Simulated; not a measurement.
# ScH₃ and its competing phases

Level of theory: DFT PBE, scalar-relativistic, plane waves, PAW. Settings: cutoff 420 eV, Γ-centred meshes spaced at most about 0.3 Å⁻¹, and about 0.25 Å⁻¹ or finer for metals (2π included), Gaussian smearing. No spin polarisation.

Energies over the elements count from the elements' standard structures at the same level (H₂ as a molecule), with no fitted energy shifts.

All energies are static (0 K, no zero-point motion). With hydrogen, zero-point motion can shift formation energies by some tens of meV/atom.

The competitors are the elements and 1 reference phase of this chemical system (from databases or known types: ScH2), relaxed at the same level; other known phases may be missing.

The candidate was reached from: Nd3Sc type (P6_3/mmc).

```cif
data_structure
_symmetry_space_group_name_H-M 'P6_3/mmc'
_symmetry_Int_Tables_number 194
_cell_length_a 4.5140
_cell_length_b 4.5140
_cell_length_c 3.3971
_cell_angle_alpha 90.000
_cell_angle_beta 90.000
_cell_angle_gamma 120.000
_cell_volume 59.95
loop_
_atom_site_label
_atom_site_type_symbol
_atom_site_symmetry_multiplicity
_atom_site_Wyckoff_symbol
_atom_site_fract_x
_atom_site_fract_y
_atom_site_fract_z
_atom_site_occupancy
Sc1 Sc 2 d 0.33333 0.66667 0.75000 1
H1 H 6 h 0.81781 0.18219 0.75000 1
```

Question: Where does it stand against these competitors?

Answer: Not stable. Its formation energy is -0.402 eV/atom. The lowest competing mixture at this composition is this:

```
 phase      space group             source  share of atoms  ΔE_f (eV/atom)
H₂ gas                -            element          0.2500           0.000
  ScH2  Fm-3m (No. 225)  Materials Project          0.7500          -0.674
```

The mixture lies at -0.506 eV/atom, and the candidate lies 104 meV/atom above it. The candidate matches no cell in the subsets of the Crystallography Open Database and the Materials Project at hand. At finite temperature the entropy of the gas favours decomposition further. Shaken at random and relaxed again it fell by 100 meV/atom, so it probably isn't a firm minimum. It has the Ni3Sn (D0_19) type.
